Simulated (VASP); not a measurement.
# H2W45 in VASP: settings compared

One slab, H2W45, is run at these levels: PBE+D3(BJ), optB86b-vdW, rev-vdW-DF2; tasks: single point.

All numbers are computed with VASP 6.6.1; they aren't measurements. Logs are shortened: lines on timing, memory, paths and dates and some standing lists are left out, and cuts for length are marked.

**1. The slab as given**

The cell holds a slab with vacuum, 47 atoms: a = 9.480 Å, b = 9.480 Å, c = 22.820 Å, α = 90.00°, β = 90.00°, γ = 90.00°.

The cell was built by a generator and needn't be a form met in nature.

**2. Single point, PBE+D3(BJ)**

File INCAR:

```
ALGO = Fast ; EDIFF = 1E-7
ENCUT = 400 ; GGA = PE
ISIF = 2 ; ISMEAR = 1
ISYM = 0 ; IVDW = 12
LASPH = True ; LCHARG = False
LREAL = Auto ; LWAVE = False
NELM = 100 ; PREC = Accurate
SIGMA = 0.1
```

File KPOINTS:

```
k-points
0
Gamma
  4 4 1
```

File POSCAR:

```
H2W45
1.0
    9.4800000000      0.0000000000      0.0000000000
    0.0000000000      9.4800000000      0.0000000000
    0.0000000000      0.0000000000     22.8200000000
W H
45 2
Direct
    0.0000000000      0.0000000000      0.1096000000
    0.3333000000      0.0000000000      0.1096000000
    0.6667000000      0.0000000000      0.1096000000
    0.0000000000      0.3333000000      0.1096000000
    0.3333000000      0.3333000000      0.1096000000
    0.6667000000      0.3333000000      0.1096000000
    0.0000000000      0.6667000000      0.1096000000
    0.3333000000      0.6667000000      0.1096000000
    0.6667000000      0.6667000000      0.1096000000
    0.1667000000      0.1667000000      0.1788000000
    0.5000000000      0.1667000000      0.1788000000
    0.8333000000      0.1667000000      0.1788000000
    0.1667000000      0.5000000000      0.1788000000
    0.5000000000      0.5000000000      0.1788000000
    0.8333000000      0.5000000000      0.1788000000
    0.1667000000      0.8333000000      0.1788000000
    0.5000000000      0.8333000000      0.1788000000
    0.8333000000      0.8333000000      0.1788000000
    0.0000000000      0.9993000000      0.2484000000
    0.3337000000      0.0003000000      0.2481000000
    0.6663000000      0.0002000000      0.2455000000
    0.0000000000      0.3333000000      0.2481000000
    0.3332000000      0.3335000000      0.2457000000
    0.6663000000      0.3330000000      0.2481000000
    0.9997000000      0.6669000000      0.2453000000
    0.3333000000      0.6667000000      0.2481000000
    0.6673000000      0.6667000000      0.2484000000
    0.1704000000      0.1702000000      0.3171000000
    0.4991000000      0.1676000000      0.3211000000
    0.8293000000      0.1625000000      0.3170000000
    0.1657000000      0.5010000000      0.3198000000
    0.4965000000      0.4964000000      0.3171000000
    0.8375000000      0.5021000000      0.3177000000
    0.1647000000      0.8292000000      0.3177000000
    0.5041000000      0.8372000000      0.3171000000
    0.8336000000      0.8330000000      0.3212000000
    0.0258000000      0.0198000000      0.3861000000
    0.3112000000      0.9814000000      0.3858000000
    0.6641000000      0.0029000000      0.3807000000
    0.9820000000      0.3060000000      0.3835000000
    0.3278000000      0.3388000000      0.3803000000
    0.6854000000      0.3555000000      0.3858000000
    0.9975000000      0.6690000000      0.3810000000
    0.3602000000      0.6844000000      0.3835000000
    0.6470000000      0.6408000000      0.3861000000
    0.1681000000      0.9944000000      0.4436000000
    0.6713000000      0.4982000000      0.4436000000
```

Potentials or basis: VASP PAW PBE potentials, release 64 (W_sv, H).

Run with:

```console
cat potpaw_PBE.64/W_sv/POTCAR potpaw_PBE.64/H/POTCAR > POTCAR
mpirun -np 8 vasp_std > vasp.out
```

OUTCAR:

```text
EDIFF = 1E-7
   ENCUT = 400
   GGA = PE
   ISIF = 2
   ISMEAR = 1
   ISYM = 0
   IVDW = 12
   LASPH = True
   LREAL = Auto
   NELM = 100
   PREC = Accurate
 IVDW          = 12

 ion  position               nearest neighbor table
   1  0.000  0.000  0.110-  10 2.74  12 2.74  16 2.74  18 2.74   2 3.16   3 3.16   4 3.16   7 3.16
                            19 3.17
   2  0.333  0.000  0.110-  10 2.74  16 2.74  11 2.74  17 2.74   5 3.16   8 3.16   1 3.16  20 3.16
                             3 3.16
   3  0.667  0.000  0.110-  12 2.74  18 2.74  17 2.74  11 2.74  21 3.10   9 3.16   1 3.16   6 3.16
                             2 3.16
   4  0.000  0.333  0.110-  10 2.74  12 2.74  13 2.74  15 2.74   5 3.16   6 3.16   1 3.16  22 3.16
                             7 3.16
   5  0.333  0.333  0.110-  10 2.74  11 2.74  13 2.74  14 2.74  23 3.11   4 3.16   2 3.16   8 3.16
                             6 3.16
   6  0.667  0.333  0.110-  12 2.74  11 2.74  15 2.74  14 2.74   3 3.16   4 3.16  24 3.16   9 3.16
                             5 3.16
   7  0.000  0.667  0.110-  16 2.74  18 2.74  13 2.74  15 2.74  25 3.10   9 3.16   1 3.16   8 3.16
                             4 3.16
   8  0.333  0.667  0.110-  16 2.74  13 2.74  17 2.74  14 2.74   2 3.16   7 3.16  26 3.16   9 3.16
                             5 3.16
   9  0.667  0.667  0.110-  18 2.74  17 2.74  15 2.74  14 2.74   3 3.16   7 3.16   6 3.16   8 3.16
                            27 3.17
  10  0.167  0.167  0.179-  23 2.71   5 2.74   2 2.74   4 2.74   1 2.74  22 2.74  20 2.74  19 2.75
                            28 3.16  13 3.16  11 3.16  16 3.16  12 3.16
  11  0.500  0.167  0.179-  21 2.70  23 2.71  24 2.73  20 2.73   5 2.74   6 2.74   2 2.74   3 2.74
                            12 3.16  14 3.16  10 3.16  17 3.16  29 3.25
[... 50 lines left out ...]
  37  0.026  0.020  0.386-  46 1.90  28 2.53  34 2.73  38 2.73  40 2.75  30 2.79  36 2.94  19 3.16
                            43 3.34  39 3.43
  38  0.311  0.981  0.386-  46 1.90  34 2.53  28 2.73  37 2.73  35 2.77  44 2.85  29 2.91  20 3.15
                            39 3.35  41 3.39
  39  0.664  0.003  0.381-  29 2.60  30 2.62  35 2.62  36 2.65  21 3.09  42 3.35  38 3.35  37 3.43
                            45 3.44
  40  0.982  0.306  0.383-  30 2.50  28 2.67  37 2.75  33 2.75  42 2.85  31 2.93  22 3.11  41 3.29
                            43 3.44
  41  0.328  0.339  0.380-  31 2.58  28 2.62  32 2.62  29 2.66  23 3.07  44 3.29  40 3.29  38 3.39
                            42 3.40
  42  0.685  0.355  0.386-  47 1.89  33 2.53  45 2.73  32 2.73  30 2.77  40 2.85  29 2.91  24 3.15
                            39 3.35  41 3.40
  43  0.998  0.669  0.381-  36 2.59  33 2.63  34 2.63  31 2.65  25 3.10  45 3.34  37 3.34  44 3.44
                            40 3.44
  44  0.360  0.684  0.383-  35 2.50  32 2.67  45 2.75  34 2.75  38 2.85  31 2.92  26 3.10  41 3.29
                            43 3.44
  45  0.647  0.641  0.386-  47 1.90  32 2.53  33 2.73  42 2.73  44 2.75  35 2.79  36 2.94  27 3.16
                            43 3.34  39 3.44
  46  0.168  0.994  0.444-  38 1.90  37 1.90
  47  0.671  0.498  0.444-  42 1.89  45 1.90

IMPORTANT INFORMATION: All symmetrisations will be switched off!
NOSYMM: (Re-)initialisation of all symmetry stuff for point group C_1.

----------------------------------------------------------------------------------------

                                     Primitive cell

  volume of cell :    2050.8425

  direct lattice vectors                    reciprocal lattice vectors
     9.480000000  0.000000000  0.000000000     0.105485232  0.000000000  0.000000000
     0.000000000  9.480000000  0.000000000     0.000000000  0.105485232  0.000000000
     0.000000000  0.000000000 22.820000000     0.000000000  0.000000000  0.043821209

  length of vectors
     9.480000000  9.480000000 22.820000000     0.105485232  0.105485232  0.043821209

  position of ions in fractional coordinates (direct lattice)
     0.000000000  0.000000000  0.109600000
     0.333300000  0.000000000  0.109600000
     0.666700000  0.000000000  0.109600000
     0.000000000  0.333300000  0.109600000
     0.333300000  0.333300000  0.109600000
     0.666700000  0.333300000  0.109600000
[... 39 lines left out ...]
     0.168100000  0.994400000  0.443600000
     0.671300000  0.498200000  0.443600000

  ion indices of the primitive-cell ions
   primitive index   ion index
                 1           1
                 2           2
                 3           3
                 4           4
                 5           5
                 6           6
[... 39 lines left out ...]
                46          46
                47          47

----------------------------------------------------------------------------------------

 KPOINTS: k-points

Automatic generation of k-mesh.
 Grid dimensions read from file:
 generate k-points for:    4    4    1

 Generating k-lattice:

  Cartesian coordinates                     Fractional coordinates (reciprocal lattice)
     0.026371308  0.000000000  0.000000000     0.250000000  0.000000000  0.000000000
     0.000000000  0.026371308  0.000000000     0.000000000  0.250000000  0.000000000
     0.000000000  0.000000000  0.043821209     0.000000000  0.000000000  1.000000000

  Length of vectors
     0.026371308  0.026371308  0.043821209

  Shift w.r.t. Gamma in fractional coordinates (k-lattice)
     0.000000000  0.000000000  0.000000000

 Subroutine IBZKPT returns following result:
 ===========================================

 Found     10 irreducible k-points:

 Following reciprocal coordinates:
            Coordinates               Weight
  0.000000  0.000000  0.000000      1.000000
  0.250000  0.000000  0.000000      2.000000
  0.000000  0.250000  0.000000      2.000000
  0.500000  0.000000  0.000000      1.000000
  0.000000  0.500000  0.000000      1.000000
  0.250000  0.250000  0.000000      2.000000
 -0.250000  0.250000  0.000000      2.000000
  0.500000  0.250000  0.000000      2.000000
 -0.250000  0.500000  0.000000      2.000000
  0.500000  0.500000  0.000000      1.000000
   k-points           NKPTS =     10   k-points in BZ     NKDIM =     10   number of bands    NBANDS=    384
   number of dos      NEDOS =    301   number of ions     NIONS =     47
   total plane-waves  NPLWV = 614400
   dimension x,y,z NGX =    64 NGY =   64 NGZ =  150
   dimension x,y,z NGXF=   128 NGYF=  128 NGZF=  300
   ions per type =              45   2
   NGX,Y,Z   is equivalent  to a cutoff of  11.22, 11.22, 10.93 a.u.
   NGXF,Y,Z  is equivalent  to a cutoff of  22.45, 22.45, 21.86 a.u.
 SYSTEM =  unknown system
   PREC   = accura    normal or accurate (medium, high low for compatibility)
   ISTART =      0    job   : 0-new  1-cont  2-samecut
   ICHARG =      2    charge: 1-file 2-atom 10-const
   ISPIN  =      1    spin polarized calculation?
   LNONCOLLINEAR =      F non collinear calculations
   LSORBIT =      F    spin-orbit coupling
   LASPH  =      T    aspherical Exc in radial PAW
   ENCUT  =  400.0 eV  29.40 Ry    5.42 a.u.  15.46 15.46 37.21*2*pi/ulx,y,z
   NELM   =    100;   NELMIN=  2; NELMDL= -5     # of ELM steps
   EDIFF  = 0.1E-06   stopping-criterion for ELM
   LREAL  =      T    real-space projection
   EDIFFG = 0.1E-05   stopping-criterion for IOM
   NSW    =      0    number of steps for IOM
   IBRION =     -1    ionic relax: 0-MD 1-quasi-New 2-CG
   NFREE  =      0    steps in history (QN), initial steepest desc. (CG)
   ISIF   =      2    stress and relaxation
   ISYM   =      0    0-nonsym 1-usesym 2-fastsym
   POTIM  = 0.5000    time-step for ionic-motion
   TEBEG  =    0.0;   TEEND  =   0.0 temperature during run
   PSTRESS=    0.0 pullay stress
   NELECT =     632.0000    total number of electrons
   NUPDOWN=      -1.0000    fix difference up-down
   EMIN   =  10.00;   EMAX   =-10.00  energy-range for DOS
   EFERMI =   0.00;   METHOD = LEGACY
   ISMEAR =     1;   SIGMA  =   0.10  broadening in eV -4-tet -1-fermi 0-gaus
   EFERMI_NEDOS =   21; number of points for ismear=-14 and -15
   IALGO  =     68    algorithm
   IMIX   =      4    mixing-type and parameters
     AMIX     =   0.40;   BMIX     =  1.00
     AMIX_MAG =   1.60;   BMIX_MAG =  1.00
  volume/ion in A,a.u.               =      43.63       294.46
  Fermi-wavevector in a.u.,A,eV,Ry     =   1.105783  2.089626 16.636594  1.222755
  Thomas-Fermi vector in A             =   2.242274
   LORBIT       =      0    0 simple, 1 ext, 2 COOP (PROOUT), +10 PAW based schemes
   GGA     = PE    functional components
   LHFCALC =     F    Hartree Fock is set to
   AEXX    =    0.0000 exact exchange contribution
   IVDW    =    12    specifies the selected vdW correction
   LEPSILON=     F    determine dielectric tensor
   LRPA    =     F    only Hartree local field effects (RPA)
 non-spin polarized calculation
 RMM-DIIS sequential band-by-band and
 Methfessel and Paxton  Order N= 1 SIGMA  =   0.10
  energy-cutoff  :      400.00
  volume of cell :     2050.84
 maximum number of plane-waves:     37327
 NGX is ok and might be reduce to    64
   NGX = 31   NGY = 31   NGZ = 75

 number of electron     632.0000008 magnetization

 Free energy of the ion-electron system (eV)
  ---------------------------------------------------
  ext. energy  EPLUGINS =         0.00000000
  ---------------------------------------------------
  free energy    TOTEN  =      -545.37205686 eV

  energy without entropy =     -545.35393962  energy(sigma->0) =     -545.36601778

 E-fermi :   1.3059     XC(G=0):  -5.8161

 val. band max:        1.3033006372   @ k =   0.0000   0.0000   0.0000
 cond. band min:       1.3111692757   @ k =   0.5000   0.0000   0.0000
 fundamental gap:      0.0078686385
 Fermi energy:         1.3059050178

 k-point     1 :       0.0000    0.0000    0.0000
  band No.  band energies     occupation
      1     -72.8260      2.00000
      2     -72.8073      2.00000
      3     -72.7960      2.00000
      4     -72.7760      2.00000
      5     -72.7751      2.00000
      6     -72.7706      2.00000
[... 3299 lines left out ...]
    327       1.6977     -0.00000
    328       1.9066     -0.00000
 [bands above 328 left out]

------------------------ aborting loop because EDIFF is reached ----------------------------------------

 Edisp (eV)  -21.58914

 E8    (eV) :   -11.4632

  FORCE on cell =-STRESS in cart. coord.  units (eV):
  Direction    XX          YY          ZZ          XY          YZ          ZX
  --------------------------------------------------------------------------------------
  -------------------------------------------------------------------------------------
  Total     -54.17772   -54.13511   -17.74892     1.51373    -0.16328     0.18969
  in kB     -42.32520   -42.29191   -13.86597     1.18257    -0.12756     0.14819
  external pressure =      -32.83 kB  Pullay stress =        0.00 kB

 VOLUME and BASIS-vectors are now :
 -----------------------------------------------------------------------------
  energy-cutoff  :      400.00
  volume of cell :     2050.84
      direct lattice vectors                 reciprocal lattice vectors
     9.480000000  0.000000000  0.000000000     0.105485232  0.000000000  0.000000000
     0.000000000  9.480000000  0.000000000     0.000000000  0.105485232  0.000000000
     0.000000000  0.000000000 22.820000000     0.000000000  0.000000000  0.043821209

 POSITION                                       TOTAL-FORCE (eV/Angst)
 -----------------------------------------------------------------------------------
      0.00000      0.00000      2.50107        -0.167014     -0.149280      1.385680
      3.15968      0.00000      2.50107         0.176192      0.138081      1.383007
      6.32032      0.00000      2.50107        -0.018516      0.021753      1.152809
      0.00000      3.15968      2.50107         0.123895      0.156991      1.394182
      3.15968      3.15968      2.50107         0.004239     -0.006852      1.238376
      6.32032      3.15968      2.50107        -0.134059     -0.180145      1.380411
[... 39 lines left out ...]
      1.59359      9.42691     10.12295         0.003349     -0.002401      0.035766
      6.36392      4.72294     10.12295         0.004581      0.006257      0.041308
 -----------------------------------------------------------------------------------
    total drift:                               -0.000054     -0.017156      0.004156

  FREE ENERGIE OF THE ION-ELECTRON SYSTEM (eV)
  ---------------------------------------------------
  free  energy   TOTEN  =      -566.9611951092 eV

  energy  without entropy=     -566.9430778673  energy(sigma->0) =     -566.95515603
```

It took 34 min on 8 MPI ranks of AMD EPYC 9R45 (Zen 5), shared host; peak memory 0.68 GiB.

What came out:

```yaml
Free_energy: -566.9612 eV
Largest_force: 1.422 eV/Å
Band_gap_on_the_k_mesh: none (metal or under the smearing width)
Dispersion_energy_per_atom: -0.459 eV
```

Forces in eV/Å, atoms in the order of the input:
```
W   -0.167 -0.149  1.386
W    0.176  0.138  1.383
W   -0.019  0.022  1.153
W    0.124  0.157  1.394
W    0.004 -0.007  1.238
W   -0.134 -0.180  1.380
W   -0.027  0.029  1.200
W   -0.162 -0.121  1.390
W    0.152  0.166  1.384
W   -0.047 -0.060 -1.388
W   -0.044  0.034 -1.296
W    0.024  0.001 -1.422
W    0.006 -0.015 -1.375
W    0.054  0.048 -1.393
W   -0.041 -0.063 -1.363
W    0.060  0.050 -1.364
W   -0.010 -0.018 -1.419
W    0.042 -0.036 -1.269
W    0.000  0.008 -0.009
W    0.004  0.005 -0.013
W    0.010  0.005  0.040
W   -0.002  0.005 -0.003
W   -0.005 -0.001 -0.021
W    0.003 -0.004 -0.016
W    0.005  0.003  0.000
W    0.008  0.000 -0.008
W   -0.001 -0.003 -0.006
W   -0.007 -0.019 -0.021
W   -0.009  0.007 -0.002
W   -0.029 -0.022 -0.013
W   -0.039  0.027 -0.037
W    0.009 -0.008 -0.014
W    0.026  0.018 -0.005
W   -0.042 -0.030  0.000
W    0.017  0.047 -0.009
W   -0.028  0.036  0.006
W   -0.068 -0.044  0.034
W    0.045  0.017  0.028
W    0.017 -0.036  0.018
W    0.050  0.049  0.092
W    0.019 -0.019  0.086
W   -0.024 -0.055  0.025
W    0.026 -0.017  0.025
W   -0.021 -0.038  0.086
W    0.032  0.071  0.037
H    0.003 -0.002  0.036
H    0.005  0.006  0.041
```

Spin-orbit coupling is left out, which matters for the levels of W.

[end of part 1 of 3]
